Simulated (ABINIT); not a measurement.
Crystal: CuO.

```
Cu O
1.0
     0.00000    2.32725    2.32725
     2.32725    0.00000    2.32725
     2.32725    2.32725    0.00000
Cu O
1 1
Direct
  0.00000 0.00000 0.00000
  0.25000 0.25000 0.25000
```

Measurements of this composition are mostly on another form, of space group No. 15.

```yaml
Program: ABINIT 10.8.3 (patched build)
Task: single point
Functional: PBE
Potentials_or_basis: JTH PAW PBE v2.0
Cutoff: 707 eV
k_mesh: 10 × 10 × 10
Occupations: fermi-dirac, width 0.05 eV
Spin: no spin polarisation
```

On this cell: pressure -9.8 GPa; largest force zero by symmetry; band gap on the k mesh none (metal or under the smearing width).

The same run follows on a disturbed copy (atoms moved at random, drawn with an rms of 0.05 Å):

```
Cu O
1.0
     0.00000    2.32725    2.32725
     2.32725    0.00000    2.32725
     2.32725    2.32725    0.00000
Cu O
1 1
Direct
  0.00319 0.99960 0.00189
  0.24052 0.23968 0.27071
```

What does the disturbed cell give?

The energy (extrapolated to zero smearing) moves by +1.9 meV/atom; pressure -9.6 GPa; largest force 0.157 eV/Å; band gap on the k mesh none (metal or under the smearing width).

Forces on the atoms (eV/Å):
```
Cu   0.068  0.059 -0.129
O   -0.068 -0.059  0.129
```

Stress tensor (GPa, compression positive):
```
-9.61  0.57 -0.35
 0.57 -9.62 -0.36
-0.35 -0.36 -9.64
```

Caveats: an odd number of electrons without spin polarisation forces a metal; a magnetic or distorted state may lie lower; the run has no spin polarisation; semilocal functionals often make such compounds metallic where correlation or magnetic order opens a gap, which also shifts bond lengths.

Run times: of two timed runs behind this (PBE single point; inputs of 2 atoms), the shorter took 13 s of wall time and the longer 96 s, on 4 MPI ranks of Arm Neoverse V1. Launch command: `mpirun --bind-to none -np 4 abinit run.abi > log 2>&1`. The hosts were shared with other jobs.
